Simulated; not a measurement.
Structure: ZnHgTe2, ordered on the zincblende lattice (R3m) with 4 atoms a cell, at its r2SCAN minimum. Space group R3m (No. 160), trigonal; conventional cell a = 4.480 Å, c = 22.034 Å, 31.92 Å³ an atom. Zn has 4 Te at 2.64–2.71 Å; Hg has 4 Te at 2.81–2.82 Å; Te has 3 Zn at 2.71 Å and 1 Hg at 2.82 Å; Te has 1 Zn at 2.64 Å and 3 Hg at 2.81 Å.

```cif
data_structure
_symmetry_space_group_name_H-M 'P 1'
_symmetry_Int_Tables_number 1
_cell_length_a 7.7870
_cell_length_b 7.7870
_cell_length_c 7.7870
_cell_angle_alpha 33.438
_cell_angle_beta 33.438
_cell_angle_gamma 33.438
_cell_volume 127.68
loop_
_atom_site_label
_atom_site_type_symbol
_atom_site_fract_x
_atom_site_fract_y
_atom_site_fract_z
_atom_site_occupancy
Zn1 Zn 0.00089 0.00089 0.00089 1
Hg1 Hg 0.49800 0.49800 0.49800 1
Te1 Te 0.37014 0.37014 0.37014 1
Te2 Te 0.88097 0.88097 0.88097 1
```

3 runs of the program on this cell differ in the functional (and in the settings that go with it). Levels are in eV from each run's valence top; v1 is the last filled band, c1 the first empty one.

Run A, mean stress 0.0 GPa (compression positive):
```
point     v2     v1    c1    c2
    Γ   0.00   0.00  0.36  1.57
    T  -0.28  -0.28  1.50  1.89
   H₂  -1.86  -1.72  2.43  3.29
    L  -2.06  -1.41  2.49  2.84
```

Run B, mean stress +1.4 GPa (compression positive):
```
point     v2     v1    c1    c2
    Γ  -0.03   0.00  0.00  1.24
    T  -0.28  -0.28  1.14  1.58
   H₂  -1.80  -1.67  2.18  2.97
    L  -1.97  -1.37  2.20  2.56
```

Run C, mean stress +0.3 GPa (compression positive):
```
point     v2     v1    c1    c2
    Γ   0.00   0.00  0.80  2.03
    T  -0.29  -0.29  1.98  2.36
   H₂  -1.94  -1.78  2.93  3.76
    L  -2.13  -1.48  2.97  3.35
```

Question: Match the runs to PBE, r2SCAN, HSE06.

Answer: A is r2SCAN, B is PBE, C is HSE06. In order of the gap: PBE 0, r2SCAN 0.36, HSE06 0.80 eV. The stress vanishes for r2SCAN, which relaxed the cell.

Values at 0 K without nuclear motion; spin polarisation is off, and the phase may be a hypothetical one.

Spin-orbit coupling is left out; in compounds of Pb, Bi, Tl or Hg it can lower a gap by up to about 1 eV, split its edges or invert the bands.

The program warns that its thresholds are loose for a hybrid's stress.

Wall times with 4 atoms in the input: PBE band structure, 31 s; r2SCAN single point, 37 s; PBE relaxation, 1.7 min; r2SCAN relaxation, 2.6 min; HSE06 single point, 7.2 min. They ran on 2 threads of Arm Neoverse N1. Launch command: `dft run input.yaml --threads 2 --pin off --max-ram 2211MiB --backend cpu --events-out ev --progress --plain --runs-dir out`. The times give a sense of scale, and aren't a controlled comparison. The hosts were shared, and the program was a development build.
